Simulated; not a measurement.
# ThSiO₄: Quadrupolar parameters

The cell is a structure deposited in the COD, its atoms then relaxed with PBE in this cell.

```xyz
12
Lattice="-3.5740 3.5740 3.1545 3.5740 -3.5740 3.1545 3.5740 3.5740 -3.1545" Properties=species:S:1:pos:R:3 pbc="T T T"
Th    0.0000    0.0000    0.0000
Th    0.0000    3.5740    1.5773
Si    0.0000    0.0000    3.1545
Si    3.5740    0.0000    1.5773
O     0.0000    1.2675    2.1062
O     2.3065    0.0000    0.5289
O     3.5740    2.3065   -1.0483
O     4.8415    0.0000    0.5289
O     3.5740   -1.2675    2.6256
O     2.3065    3.5740    1.0483
O     3.5740    1.2675    2.6256
O     1.2675    0.0000    4.2028
```

Atoms are numbered from 1 in the order listed; like atoms form one site, named after its first atom.

Method: Kohn–Sham DFT, r2SCAN, plane waves and PAW, scalar-relativistic, 500 eV cutoff, Γ-centred 5×5×5 k-points, Fermi–Dirac smearing 0.02 eV.

V_zz is the principal component of the electric field gradient with the largest magnitude, η = (V_xx − V_yy)/V_zz and C_Q = eQV_zz/h. ν_Q = 3|C_Q|/[2I(2I − 1)].

17O: I = 5/2, Q = -25.58 mb. Quadrupole moments are those of Pyykkö's year-2017 table.

```csv
site,atoms (order as listed),first shell,C_Q (MHz),η,ν_Q (MHz)
O,"5, 6, 7, 8, 9, 10, …",1 Si at 1.64 Å; also 2 Th at 2.37–2.46 Å,-3.11,0.14,0.466
```

At O V_zz points along its bond to Si (within 5°).

Th, Si have no stable isotope with a ground-state quadrupole moment in the table, so these sites are left out.

The largest force is 0.4 eV/Å, so the atoms aren't at the calculated equilibrium and relaxing them would move these values. The database positions were far from equilibrium, so the relaxed structure may not be the compound's real one.

Run time: a run of the calculation behind this (12 atoms in its input) took 14 s (wall time) on one thread of Intel Xeon 6975P-C (Granite Rapids). The command was `dft run input.yaml --threads 1 --pin off --max-ram 3072MiB --backend cpu --events-out ev --progress --plain --runs-dir out`. The host was shared, and the program was a development build.
